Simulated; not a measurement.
## NaIn (NaTl type) from its elements: all-electron against pseudopotential results

```xyz
4
Lattice="0.0000 3.6568 3.6568 3.6568 0.0000 3.6568 3.6568 3.6568 0.0000" Properties=species:S:1:pos:R:3 pbc="T T T"
Na    0.9142    0.9142    0.9142
Na   -0.9142   -0.9142   -0.9142
In    2.7426    2.7426    2.7426
In   -2.7426   -2.7426   -2.7426
```

The cell comes from a relaxation on PAW files under the same functional, begun from a prototype that needn't be the stable phase.

All numbers are PBEsol results (scalar-relativistic) from the program, with a Γ-centred 8×8×8 k mesh, Fermi–Dirac smearing of 0.05 eV, no spin polarisation. Methods: LAPW: all electrons, basis error target 0.5 meV/atom; PAW: frozen-core files, cutoff 420 eV.

The elements are taken as In bct, Na bcc, each relaxed on PAW files under the same functional and computed by the same method as the compound; zero-point and thermal terms are left out.

The PAW files were made under PBE.

Q: Give the formation energy by each method, with the residual pressure at this cell and the LAPW gap.

A: 

| method | ΔE(formation) (eV/atom) | P at this cell (GPa) | gap (eV) |
| --- | --- | --- | --- |
| LAPW | -0.156 | 0.00 | 0.00 |
| PAW | -0.156 | 0.00 | – |

Q: Give the LAPW value for one formula unit in kJ/mol.

A: -0.156 eV/atom × 2 atoms × 96.485 kJ/(mol·eV) = -30.1 kJ/mol, at zero temperature and without zero-point motion.

Q: What Bader charges does the PAW density give?

A: Na1 +0.74 e, In3 -0.74 e.

Time and hardware: of two timed runs behind this (inputs of 4 atoms), the shorter took 43 s of wall time and the longer 82 s, on one thread of Arm Neoverse N1. Launch command: `dft run input.yaml --threads 1 --pin off --max-ram 3072MiB --backend cpu --events-out ev --progress --plain --runs-dir out`. The hosts were shared with other jobs. The program was a development build.
